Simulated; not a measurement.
The following input was run with an electronic-structure code.

```yaml
crystal:
  lattice:
    - [3.869933167, 0.0, 0.0]
    - [-1.9349665835, 3.3514604335, 0.0]
    - [0.0, 0.0, 32.6074588699]
  atoms:
    - { symbol: Zn, position: [0.3333333333, 0.6666666667, 0.4493980808] }
    - { symbol: S, position: [0.6666666667, 0.3333333333, 0.4493408939] }
    - { symbol: Zn, position: [0.0, 0.0, 0.5506591061] }
    - { symbol: S, position: [0.6666666667, 0.3333333333, 0.5506019192] }
  periodic: [true, true, false]
basis:
  ecutwfc: 420
kpoints:
  mp_grid: { grid: [6, 6, 1] }
  band_path:
    path:
      - [0, 0, 0]
      - [0.5, 0, 0]
      - [0.3333333333333, 0.3333333333333, 0]
      - [0, 0, 0]
    npoints: 8
hamiltonian:
  xc: pbe
  dispersion: d3bj
scf:
  occupations: { method: gaussian, width: 0.02 }
output:
  forces: true
  stress: true
  eigenvalues: true
relax:
  adjacent_minimum: "off"
  f_tol: 0.01
  max_steps: 50
  constraints: [{ sites: [0, 2], fix: xy }]
```

Run as
```bash
dft run input.yaml --threads 1 --pin off --max-ram 2560MiB --backend cpu --events-out ev --progress --plain --runs-dir out
```

Method: DFT PBE+D3(BJ), scalar-relativistic, plane waves, PAW.

Abridged output:

```
Warning: output.stress: scf.convergence.dr2_threshold = 1e-7 eV (the SCF's general default) is looser than the 4e-10 eV advised for a printed stress (1e-10 eV for each atom of the cell: 4). ...
Pseudopotentials: kind: paw
Pseudopotential: Zn, paw, valence charge 12, recommended cutoff 420 eV (normal)
Pseudopotential: S, paw, valence charge 6, recommended cutoff 420 eV (normal)
Functional definition: PBE
Crystal: 4 atoms, lattice volume = 422.916 Å³
Basis set: ecut = 420 eV, 8341 PW (Γ), exchange–correlation on 54×54×450 points (8 copies of the dense FFT grid, shifted against one another)
Bands: 22, of which v1, the nominal top of the filled ones, is band 18 counted from 1 (17 counted from 0)
Symmetry: 6 space group operations
Space group: P3m1 (ITA 156), of the structure as read, at distance tolerance 7.5e-5 Å
k-points: 7 of 36 (time reversal used)
Initial density: superposition of atomic densities (neutral atoms: chi_scale 0, normalization atom), corrected by the library's trained network
Initial wavefunctions: pseudopotential atomic-orbital guess
Functional: x = pbe(κ = 0.804, μ = 0.21951497), c = pbe(β = 0.06672455)
SCF iter   1: F=—  HF=-8445.039318 eV  |F-HF|=—  |Δ(HF+E_count)|=         —  Δρ=1.11e-3  dr2=5.82e-3  ethr=1.77e-3  ⟨swp⟩=13.9  Hψ=1282  notcnv=0
SCF iter   2: F=—  HF=-8445.041362 eV  |F-HF|=—  |Δ(HF+E_count)|=   2.04e-3  Δρ=5.19e-4  dr2=1.28e-3  ethr=1.62e-5  ⟨swp⟩=3.6  Hψ=466  notcnv=0
SCF iter   3: F=—  HF=-8445.041627 eV  |F-HF|=—  |Δ(HF+E_count)|=   2.65e-4  Δρ=3.28e-4  dr2=4.50e-4  ethr=3.56e-6  ⟨swp⟩=2.9  Hψ=341  notcnv=0
SCF iter   4: F=—  HF=-8445.041865 eV  |F-HF|=—  |Δ(HF+E_count)|=   2.38e-4  Δρ=8.90e-5  dr2=4.22e-5  ethr=1.25e-6  ⟨swp⟩=2.9  Hψ=359  notcnv=0
SCF iter   5: F=—  HF=-8445.041875 eV  |F-HF|=—  |Δ(HF+E_count)|=   9.50e-6  Δρ=5.45e-5  dr2=2.22e-5  ethr=1.17e-7  ⟨swp⟩=2.6  Hψ=325  notcnv=0
SCF iter   6: F=-8445.041871 eV  HF=-8445.041871 eV  |F-HF|=8.76e-9  |Δ(HF+E_count)|=   3.58e-6  Δρ=1.46e-5  dr2=1.29e-6  ethr=6.94e-9  ⟨swp⟩=8.4  Hψ=1082  notcnv=0
SCF iter   7: F=-8445.041871 eV  HF=-8445.041871 eV  |F-HF|=2.64e-10  |Δ(HF+E_count)|=   4.22e-7  Δρ=3.45e-6  dr2=7.02e-8  ethr=3.58e-9  ⟨swp⟩=4.0  Hψ=655  notcnv=0
SCF 1 converged in 7 iterations: F = -8445.041871 eV  dr2 = 7.02e-8
relax step   1: F+E_penalty+E_count = -8445.04187138 eV  Δ(F+E_penalty+E_count) = +0.000e0 eV  max|allowed force component| = 5.709e-1 eV/Å  Δτ_max = 0.0000 Å  (7 SCF iters, dr2 threshold 2.50e-6 eV, accepted)
Initial density: handed on by an earlier stage of this run
Initial wavefunctions: those handed on with the density
SCF iter   1: F=—  HF=-8445.181150 eV  |F-HF|=—  |Δ(HF+E_count)|=         —  Δρ=3.76e-3  dr2=4.59e-2  ethr=1.26e-4  ⟨swp⟩=2.0  Hψ=1062  notcnv=0
SCF iter   2: F=—  HF=-8445.180850 eV  |F-HF|=—  |Δ(HF+E_count)|=   3.01e-4  Δρ=1.92e-3  dr2=7.85e-3  ethr=1.26e-4  ⟨swp⟩=2.6  Hψ=245  notcnv=0
SCF iter   3: F=—  HF=-8445.183898 eV  |F-HF|=—  |Δ(HF+E_count)|=   3.05e-3  Δρ=5.64e-4  dr2=1.04e-3  ethr=2.18e-5  ⟨swp⟩=2.9  Hψ=297  notcnv=0
SCF iter   4: F=—  HF=-8445.184417 eV  |F-HF|=—  |Δ(HF+E_count)|=   5.19e-4  Δρ=1.00e-4  dr2=3.00e-5  ethr=2.88e-6  ⟨swp⟩=3.0  Hψ=328  notcnv=0
SCF iter   5: F=-8445.184414 eV  HF=-8445.184437 eV  |F-HF|=2.23e-5  |Δ(HF+E_count)|=   1.94e-5  Δρ=8.10e-5  dr2=1.73e-5  ethr=5.66e-8  ⟨swp⟩=10.4  Hψ=971  notcnv=0
SCF 2 converged in 5 iterations: F = -8445.184414 eV  dr2 = 1.73e-5
relax step   2: F+E_penalty+E_count = -8445.18441429 eV  Δ(F+E_penalty+E_count) = -1.425e-1 eV  max|allowed force component| = 1.501e-1 eV/Å  Δτ_max = 0.1947 Å  (5 SCF iters, dr2 threshold 2.04e-5 eV, accepted)
SCF iter   1: F=—  HF=-8445.213597 eV  |F-HF|=—  |Δ(HF+E_count)|=         —  Δρ=2.92e-3  dr2=5.06e-2  ethr=6.88e-4  ⟨swp⟩=6.7  Hψ=727  notcnv=0
SCF iter   2: F=—  HF=-8445.204876 eV  |F-HF|=—  |Δ(HF+E_count)|=   8.72e-3  Δρ=1.42e-3  dr2=4.15e-3  ethr=1.41e-4  ⟨swp⟩=3.7  Hψ=413  notcnv=0
SCF iter   3: F=—  HF=-8445.205480 eV  |F-HF|=—  |Δ(HF+E_count)|=   6.04e-4  Δρ=6.50e-4  dr2=9.90e-4  ethr=1.15e-5  ⟨swp⟩=2.7  Hψ=280  notcnv=0
SCF iter   4: F=—  HF=-8445.205702 eV  |F-HF|=—  |Δ(HF+E_count)|=   2.23e-4  Δρ=1.96e-4  dr2=9.45e-5  ethr=2.75e-6  ⟨swp⟩=2.4  Hψ=324  notcnv=0
SCF iter   5: F=—  HF=-8445.205663 eV  |F-HF|=—  |Δ(HF+E_count)|=   3.93e-5  Δρ=5.83e-5  dr2=1.18e-5  ethr=2.62e-7  ⟨swp⟩=2.7  Hψ=336  notcnv=0
SCF iter   6: F=-8445.205666 eV  HF=-8445.205664 eV  |F-HF|=1.21e-6  |Δ(HF+E_count)|=   1.45e-6  Δρ=1.43e-5  dr2=1.05e-6  ethr=3.91e-9  ⟨swp⟩=7.0  Hψ=995  notcnv=0
SCF 3 converged in 6 iterations: F = -8445.205666 eV  dr2 = 1.05e-6
relax step   3: F+E_penalty+E_count = -8445.20566552 eV  Δ(F+E_penalty+E_count) = -2.125e-2 eV  max|allowed force component| = 3.028e-2 eV/Å  Δτ_max = 0.1653 Å  (6 SCF iters, dr2 threshold 1.41e-6 eV, accepted)
SCF iter   1: F=—  HF=-8445.207736 eV  |F-HF|=—  |Δ(HF+E_count)|=         —  Δρ=5.65e-4  dr2=2.94e-3  ethr=6.70e-5  ⟨swp⟩=5.0  Hψ=535  notcnv=0
SCF iter   2: F=—  HF=-8445.207281 eV  |F-HF|=—  |Δ(HF+E_count)|=   4.54e-4  Δρ=3.11e-4  dr2=2.94e-4  ethr=8.17e-6  ⟨swp⟩=3.4  Hψ=377  notcnv=0
SCF iter   3: F=—  HF=-8445.207341 eV  |F-HF|=—  |Δ(HF+E_count)|=   5.91e-5  Δρ=1.25e-4  dr2=6.54e-5  ethr=8.16e-7  ⟨swp⟩=2.6  Hψ=265  notcnv=0
SCF iter   4: F=—  HF=-8445.207208 eV  |F-HF|=—  |Δ(HF+E_count)|=   1.32e-4  Δρ=2.76e-5  dr2=2.09e-6  ethr=1.82e-7  ⟨swp⟩=3.3  Hψ=311  notcnv=0
SCF iter   5: F=—  HF=-8445.207209 eV  |F-HF|=—  |Δ(HF+E_count)|=   8.51e-7  Δρ=1.91e-5  dr2=9.29e-7  ethr=5.79e-9  ⟨swp⟩=3.0  Hψ=360  notcnv=0
SCF iter   6: F=—  HF=-8445.207209 eV  |F-HF|=—  |Δ(HF+E_count)|=   1.60e-7  Δρ=6.85e-6  dr2=1.42e-7  ethr=2.58e-9  ⟨swp⟩=2.0  Hψ=261  notcnv=0
SCF iter   7: F=-8445.207209 eV  HF=-8445.207209 eV  |F-HF|=2.34e-9  |Δ(HF+E_count)|=   4.36e-8  Δρ=1.99e-6  dr2=1.22e-8  ethr=2.78e-10  ⟨swp⟩=8.4  Hψ=835  notcnv=0
SCF 4 converged in 7 iterations: F = -8445.207209 eV  dr2 = 1.22e-8
relax step   4: F+E_penalty+E_count = -8445.20720906 eV  Δ(F+E_penalty+E_count) = -1.544e-3 eV  max|allowed force component| = 6.525e-3 eV/Å  Δτ_max = 0.0386 Å  (7 SCF iters, accepted)
SCF iter   1: F=—  HF=-8445.207460 eV  |F-HF|=—  |Δ(HF+E_count)|=         —  Δρ=2.27e-4  dr2=1.72e-4  ethr=1.35e-5  ⟨swp⟩=4.1  Hψ=474  notcnv=0
SCF iter   2: F=—  HF=-8445.207470 eV  |F-HF|=—  |Δ(HF+E_count)|=   1.01e-5  Δρ=1.25e-4  dr2=4.43e-5  ethr=4.79e-7  ⟨swp⟩=2.3  Hψ=343  notcnv=0
SCF iter   3: F=—  HF=-8445.207329 eV  |F-HF|=—  |Δ(HF+E_count)|=   1.42e-4  Δρ=2.15e-5  dr2=4.86e-6  ethr=1.23e-7  ⟨swp⟩=2.4  Hψ=228  notcnv=0
SCF iter   4: F=—  HF=-8445.207329 eV  |F-HF|=—  |Δ(HF+E_count)|=   5.13e-7  Δρ=6.31e-6  dr2=1.25e-7  ethr=1.35e-8  ⟨swp⟩=3.0  Hψ=309  notcnv=0
SCF iter   5: F=-8445.207329 eV  HF=-8445.207329 eV  |F-HF|=1.15e-7  |Δ(HF+E_count)|=   1.54e-7  Δρ=5.19e-6  dr2=6.45e-8  ethr=2.78e-10  ⟨swp⟩=8.3  Hψ=913  notcnv=0
SCF 5 converged in 5 iterations: F = -8445.207329 eV  dr2 = 6.45e-8
relax step   5: F+E_penalty+E_count = -8445.20732926 eV  Δ(F+E_penalty+E_count) = -1.202e-4 eV  max|allowed force component| = 2.635e-3 eV/Å  Δτ_max = 0.0155 Å  (5 SCF iters, accepted)
SCF converged after 5 iterations
Free energy (F): -8445.207329 eV
Harris-Foulkes:  -8445.207329 eV  (|F-HF|=1.15e-7)
Internal energy: -8445.207329 eV  (E = F + TS)
E sigma→0 (E₀):  -8445.207329 eV
Fermi energy:    -4.910139 eV
--- Per-component energies (eV) ---
  E_band       = -406.189527
  E_kinetic    = 475.255940
  E_local      = -57409.670898  (includes V_loc(G=0)·N_el)
  E_nonlocal   = 1283.851181
  E_hartree    = 28161.932791
  E_xc         = -467.746993
  E_vxc        = -277.441499  (∫ρ·V_xc dr)
  E_paw        = -4855.531129  (= ΣΔE_a)
  E_vpaw       = -802.066334  (= ΣTr[D̂ρ^β])
  E_aug_tail   = -0.000733  (compensation charges beyond the density's cutoff)
  E_ewald      = 24367.401676
  E_disp       = -0.699163  (pairwise vdW)
  E_smearing   =  0.000000  (= −TS)
--- Forces (eV/Å), atoms counted from 1 ---
  atom   1  Zn     0.00000000     0.00000000    -0.00069764
  atom   2  S      0.00000000     0.00000000    -0.00243870
  atom   3  Zn     0.00000000     0.00000000     0.00050421
  atom   4  S      0.00000000     0.00000000     0.00263603
--- 2D stress c σ (N/m, compression-positive) ---
       -0.337444       0.000000       0.000000
        0.000000      -0.337444       0.000000
        0.000000       0.000000       0.000000
  P = ½ c Tr σ = -0.3374 N/m
--- Band table (eV; the first three rows and the last of 7) ---
  k-point 0: bands = ["-18.3698", "-18.2861", "-12.4445", "-12.4445", "-12.4392", "-12.4392", "-11.8218", "-11.8218", "-11.8179", "-11.8179", "-11.7447", "-11.7019", "-8.2439", "-7.3248", "-6.1906", "-6.1906", "-6.1445", "-6.1445", "-3.8216", "-3.2320", "-0.5001", "-0.4208"]
  k-point 1: bands = ["-18.2083", "-18.1282", "-12.4433", "-12.4374", "-12.3649", "-12.3601", "-11.8668", "-11.8597", "-11.8275", "-11.8213", "-11.7312", "-11.6867", "-7.9883", "-7.6249", "-7.5589", "-7.0749", "-6.6380", "-6.5773", "-2.6595", "-2.0858", "-0.3382", "-0.1773"]
  k-point 2: bands = ["-17.8493", "-17.7784", "-12.3576", "-12.3531", "-12.1869", "-12.1838", "-11.9498", "-11.9283", "-11.8379", "-11.8285", "-11.6990", "-11.6577", "-9.5820", "-9.4271", "-7.3969", "-7.3210", "-7.2193", "-6.5110", "-2.1746", "-1.7123", "-1.4021", "-0.2015"]
  k-point 6: bands = ["-17.5511", "-17.4890", "-12.2254", "-12.2247", "-12.0221", "-12.0215", "-11.9799", "-11.9464", "-11.8677", "-11.8671", "-11.4388", "-11.4295", "-10.1859", "-10.1853", "-9.2123", "-9.2116", "-6.5494", "-5.9988", "-1.4942", "-1.4941", "0.3708", "0.3718"]
--- Relaxed structure (5 steps of the walk, 5 accepted, 0 SCFs on fresh bases) ---
  F+E_penalty+E_count = -8445.20732926 eV   max|allowed force component| = 2.635e-3 eV/Å
  cell:  # Å, volume = 422.9164 Å³
    - [3.86993316, 0.0, 0.0]
    - [-1.93496658, 3.35146043, 0.0]
    - [0.0, 0.0, 32.6074588699]
  atoms:
    - { symbol: Zn, position: [0.33333333, 0.66666666, 0.44092897] }
    - { symbol: S, position: [0.66666666, 0.33333333, 0.43844799] }
    - { symbol: Zn, position: [0.0, 0.0, 0.55907637] }
    - { symbol: S, position: [0.66666666, 0.33333333, 0.56154666] }
```

The relaxation met its thresholds.

Time: 48 s on 1 thread of Arm Neoverse V1 (shared host), peak memory 0.49 GiB.